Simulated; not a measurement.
**Relaxing Ga2C**

All numbers below come from DFT r2SCAN, scalar-relativistic, plane waves, PAW.

Ga2C was placed on the CaC2 structure type (I4/mmm, No. 139), with C in place of Ca, Ga in place of C, at a guessed volume.

Input of the last, converged step (default PAW datasets):

```yaml
crystal:
  lattice:
    - [-2.1082297333, 2.1082297333, 2.9438634113]
    - [2.1082297333, -2.1082297333, 2.9438634113]
    - [2.1082297333, 2.1082297333, -2.9438634113]
  atoms:
    - { symbol: Ga, position: [0.690887584, 0.690887584, 0.0] }
    - { symbol: Ga, position: [0.309112416, 0.309112416, 0.0] }
    - { symbol: C, position: [0.0, 0.0, 0.0] }
basis:
  ecutwfc: 500
kpoints:
  mp_grid: { grid: [16, 16, 16] }
hamiltonian:
  xc: r2scan
scf:
  occupations: { method: gaussian, width: 0.1 }
output:
  forces: true
  stress: true
  eigenvalues: true
relax:
  adjacent_minimum: "off"
  f_tol: 0.01
  max_steps: 80
  cell: { stress_tol: 0.05 }
```

Launched as:

```bash
dft run input.yaml --threads 1 --pin off --max-ram 2560MiB --backend cpu --events-out ev --progress --plain --runs-dir out
```

The run took 4.8 min on 1 thread of Intel(R) Xeon(R) Platinum 8259CL CPU @ 2.50GHz (Skylake/Cascade Lake) (shared host), peak memory 0.85 GiB.

The program printed at the end:

```
SCF converged after 7 iterations
Free energy (F): -7828.156701 eV
Harris-Foulkes:  -7828.156701 eV  (|F-HF|=9.09e-13)
Internal energy: -7828.153849 eV  (E = F + TS)
E sigma→0 (E₀):  -7828.155275 eV
Entropy (-TS):   -0.002852 eV (-0.951 meV/atom)
Fermi energy:    7.105776 eV
--- Per-component energies (eV) ---
  E_band       = -153.338580
  E_kinetic    = 312.591197
  E_local      = -4178.516409  (includes V_loc(G=0)·N_el)
  E_nonlocal   = 876.098897
  E_hartree    = 1926.405003
  E_xc         = -169.984088
  E_vxc        = -181.262533  (∫ρ·V_xc dr)
  E_paw        = -4101.668434  (= ΣΔE_a)
  E_vpaw       = -844.784859  (= ΣTr[D̂ρ^β])
  E_aug_tail   = -0.000077  (compensation charges beyond the density's cutoff)
  E_vtau       = 9.725184  (kinetic-family band-sum trace: ∫τ·v_τ [+ j·A + Jᵃ·Aᵃ] dr)
  E_ewald      = -2491.749024
  E_core_change = -1.330913  (= ΣΔE_core)
  E_smearing   = -0.002852  (= −TS)
  E_closure    =  0.000000  (closes the sum)
  Σ components = -7828.156701   (vs F -7828.156701, Δ=0.00e0)
--- Forces (eV/Å), atoms counted from 1 ---
  atom   1  Ga     0.00000000     0.00000000     0.00257648
  atom   2  Ga     0.00000000     0.00000000    -0.00257648
  atom   3  C      0.00000000     0.00000000     0.00000000
  max |Σ_I F_I| component: 9.71e-17 eV/Å
--- Stress (GPa, compression-positive) ---
        0.006962       0.000000       0.000000
        0.000000       0.006962       0.000000
        0.000000       0.000000       0.011777
  P = ⅓ Tr σ = 0.0086 GPa (0.086 kbar)
--- Relaxed structure (4 steps of the walk, 4 accepted, 1 SCFs on fresh bases) ---
  F+E_penalty+E_count = -7828.15670096 eV   max|allowed force component| = 2.576e-3 eV/Å   (the final SCF, on the basis selected at the relaxed cell)
  cell:  # Å, volume = 53.1818 Å³
    - [-2.127582, 2.127582, 2.937181]
    - [2.127582, -2.127582, 2.937181]
    - [2.127582, 2.127582, -2.937181]
  atoms:
    - { symbol: Ga, position: [0.691156, 0.691156, 0.000000] }
    - { symbol: Ga, position: [0.308844, 0.308844, 0.000000] }
    - { symbol: C, position: [0.000000, 0.000000, 0.000000] }
```

Absolute energies hang on the potentials; compare differences alone.

The result has space group I4/mmm (No. 139). Ga is coordinated by 1 C at 1.81 Å and 1 Ga at 2.25 Å; around C lie 2 Ga at 1.81 Å.

Against the elements it lies at 1.35 eV/atom. Energies over the elements count from the elements' standard structures at the same level, with no empirical corrections.

The k mesh leaves about 4 meV/atom of noise in metals.

A structure relaxed within its symmetry needn't be a true minimum.